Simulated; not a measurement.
# Calculated with an electronic-structure code: TeS, relaxation

The input file (plane waves):

```yaml
crystal:
  lattice:
    - [5.126709, 0.0, 0.0]
    - [0.0, 5.512456, 0.0]
    - [1.953276, 0.0, 8.961512]
  atoms:
    - { symbol: S, position: [0.142, 0.397, 0.168] }
    - { symbol: S, position: [0.358, 0.897, 0.332] }
    - { symbol: S, position: [0.858, 0.603, 0.832] }
    - { symbol: S, position: [0.642, 0.103, 0.668] }
    - { symbol: Te, position: [0.222, 0.044, 0.146] }
    - { symbol: Te, position: [0.278, 0.544, 0.354] }
    - { symbol: Te, position: [0.778, 0.956, 0.854] }
    - { symbol: Te, position: [0.722, 0.456, 0.646] }
  symmetry: { tolerance: 0.0003 }
kpoints:
  mp_grid: { grid: [5, 4, 3], shift: [0, 0, 0] }
magnetization:
  spin_polarized: false
scf:
  occupations: { method: fermi_dirac }
  lower_state_search: "off"
hamiltonian:
  pseudopotentials: { kind: paw }
  xc: pbe
basis:
  ecutwfc: 420
  fft_grid_basis: typed
relax:
  max_steps: 80
  cell: { p_target: 0.0 }
output:
  forces: true
  stress: true
  eigenvalues: true
  bader: true
  populations: true
  elf: true
  write_potential: true
  volumetric_format: npy
  dos:
    e_range: [-12, 8]
    de: 0.05
    projected: { site_lists: { S: [S], Te: [Te] } }
checkpoint:
  read: saved_state
```

Launch command:

```bash
dft run input.yaml --threads 2 --pin off --max-ram 2560MiB --backend cpu --events-out ev --progress --plain --runs-dir out
```

Origin of the cell: a known structure type with other elements, at an estimated volume, so it need not be a known compound.

The smearing width isn't typed, so it takes its default of 0.1 eV.

The saved state is a converged single point of the same cell.

Steps («new basis» is an SCF on plane waves selected anew at the same cell):

| step | ΔF (meV/atom) | max force component (eV/Å) | P (GPa) | volume (Å³) | SCF iterations | step was |
| --- | --- | --- | --- | --- | --- | --- |
| 1 | 0.0 | 8.776 | 34.99 | 253.26 | 6 | accepted |
| 3 | -1611.6 | 0.783 | 2.04 | 281.92 | 6 | accepted |
| 5 | -1678.9 | 0.271 | 0.33 | 268.06 | 6 | accepted |
| 7 | -1699.2 | 0.157 | 0.05 | 271.57 | 6 | accepted |
| 9 | -1708.7 | 0.155 | -0.18 | 273.47 | 5 | accepted |
| 11 | -1712.1 | 0.048 | -0.10 | 279.29 | 5 | accepted |
| 13 | -1712.5 | 0.014 | 0.00 | 278.06 | 5 | accepted |
| 15 | -1712.9 | 0.011 | 0.00 | 276.13 | 7 | accepted |
| 17 | -1714.4 | 0.048 | 0.09 | 268.14 | 7 | accepted |
| 19 | -1715.7 | 0.106 | 0.49 | 255.71 | 7 | rejected |
| 21 | -1716.4 | 0.126 | 0.06 | 260.00 | 9 | rejected |
| 23 | -1717.4 | 0.010 | -0.02 | 257.40 | 7 | accepted |
| 25 | -1717.5 | 0.013 | 0.00 | 256.13 | 6 | accepted |
| 27 | -1717.9 | 0.028 | 0.04 | 249.56 | 6 | accepted |
| 29 | -1718.5 | 0.015 | -0.07 | 246.24 | 9 | accepted |
| 31 | -1718.7 | 0.014 | -0.01 | 244.02 | 8 | accepted |
| 33 | -1718.8 | 0.009 | 0.02 | 243.60 | 9 | accepted |
| 35 | -1718.8 | 0.008 | -0.01 | 243.29 | 8 | accepted |
| 37 | -1722.2 | 0.001 | 0.19 | 242.89 | 7 | new basis |
| 39 | -1723.0 | 0.011 | 0.13 | 243.95 | 4 | accepted |
| 41 | -1724.2 | 0.078 | 0.21 | 245.45 | 6 | accepted |
| 43 | -1724.8 | 0.103 | 0.28 | 246.99 | 5 | accepted |
| 45 | -1728.3 | 0.075 | -0.06 | 252.40 | 7 | accepted |
| 47 | -1725.8 | 0.175 | -0.80 | 259.43 | 6 | rejected |
| 49 | -1731.2 | 0.037 | 0.02 | 256.70 | 5 | accepted |
| 51 | -1731.6 | 0.020 | 0.02 | 258.12 | 5 | accepted |
| 53 | -1731.6 | 0.011 | -0.04 | 260.11 | 5 | accepted |
| 55 | -1732.0 | 0.002 | 0.02 | 259.80 | 6 | new basis |

Before:

Space group P2_1/c (No. 14); the run's cell has a = 5.127 Å, b = 5.512 Å, c = 9.172 Å, α = 90.00°, β = 77.70°, γ = 90.00°. Shortest distances: S–Te 1.99 Å, Te–Te 3.40 Å, S–S 3.43 Å.

The relaxed structure.

Space group P2_1/c (No. 14); the run's cell has a = 4.620 Å, b = 5.218 Å, c = 10.956 Å, α = 90.00°, β = 100.36°, γ = 90.00°. Shortest distances: S–Te 2.53 Å, Te–Te 3.21 Å, S–S 3.27 Å.

```xyz
8
Lattice="4.5320 0.0000 -0.8968 0.0000 5.2177 0.0000 0.1590 0.0000 10.9551" Properties=species:S:1:pos:R:3 pbc="T T T"
S     0.5251    2.2160    1.4999
S     1.8204    4.8248    3.5293
S     4.1659    3.0017    8.5584
S     2.8707    0.3929    6.5290
Te    1.1565   -0.2225    1.0892
Te    1.1891    2.3863    3.9399
Te    3.5346    5.4402    8.9691
Te    3.5020    2.8313    6.1184
```

```
Free energy lowered by  : 1732.0 meV/atom
Volume change           : 2.58 %
Final pressure          : 0.02 GPa
Relaxation steps listed : 55
Gap on the mesh         : none (metal)
```

Caveats: no spin-orbit coupling, though heavy elements are present; the given cell is far from equilibrium, with atoms too close or a volume far off; the k mesh is coarse if the cell is a metal; the relaxation held the start's symmetry, so the end may be a saddle point.

It ran for 11 min on 2 threads of Arm Neoverse V2, on a shared host, peak memory 0.65 GiB, from a saved density.
